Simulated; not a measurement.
A generator proposed this cell of YTe₂.

The sheet is periodic along a and b; c holds vacuum.

```
CELL_PARAMETERS angstrom
5.01108 0.00000 0.00000
0.00000 5.01108 0.00000
0.00000 0.00000 21.00000
ATOMIC_POSITIONS crystal
Y 0.00000 0.00000 0.50000
Te 0.00000 0.00000 0.65785
Te 0.00000 0.00000 0.34215
```

Level of theory: DFT PBE, scalar-relativistic, plane waves, PAW. Cutoff 420 eV; k points 4×4×1 on the computed 3-atom cell (Γ-centred); Gaussian smearing, width 0.10 eV; no spin polarisation.

Energies over the elements count from the elements' standard structures at the same level, with no fitted energy shifts.

Question: How far from equilibrium is it?

Answer: The largest force is 1.96 eV/Å, and the energy is +1.12 eV/atom against the elements. The shortest distance is 3.31 Å.

Question: How much does it gain on relaxing, and where does it end?

Answer: Relaxing gains about 1.2 eV/atom (the start's value is from the coarse mesh, so the gain is rough) in 24 ionic steps and ends at −0.06 eV/atom on the finer mesh. The symmetry stays p4/mmm (No. 61). The area per atom shrinks by 56.9 %, from 8.4 to 3.6 Å². The shortest distance goes from 3.31 Å (Y–Te) to 3.00 Å (Y–Te). In-plane cell: a = 3.289 Å, b = 3.289 Å, γ = 90.0°, thickness 6.01 Å between the outermost nuclei. Y at height 3.00 Å has 2 Te at 3.00 Å and 4 Y at 3.29 Å; Te at height 6.01 Å has 1 Y at 3.00 Å and 4 Te at 3.29 Å.

The last run used a 14×14×1 mesh for its 3-atom cell and Gaussian smearing of 0.10 eV. These runs have no spin–orbit coupling, which can matter for Te. The cell is a metal run without spin; a magnetic state may lie lower. The reference form of Te is held partly by dispersion forces, which this level lacks. The relaxation can't lower the symmetry of the start. Symmetry constrained the relaxation, so the result can be a saddle point.

Wall times with 3 atoms in the input, where recorded: PBE single point, 9.8 s; PBE cell relaxation (3 runs), 33 s to 2.7 min each. They ran on one thread of Arm Neoverse V2. Launch command: `dft run input.yaml --threads 1 --pin off --max-ram 2048MiB --backend cpu --events-out ev --progress --plain --runs-dir out`. This isn't a like-for-like benchmark. The hosts were shared, and the program was a development build.
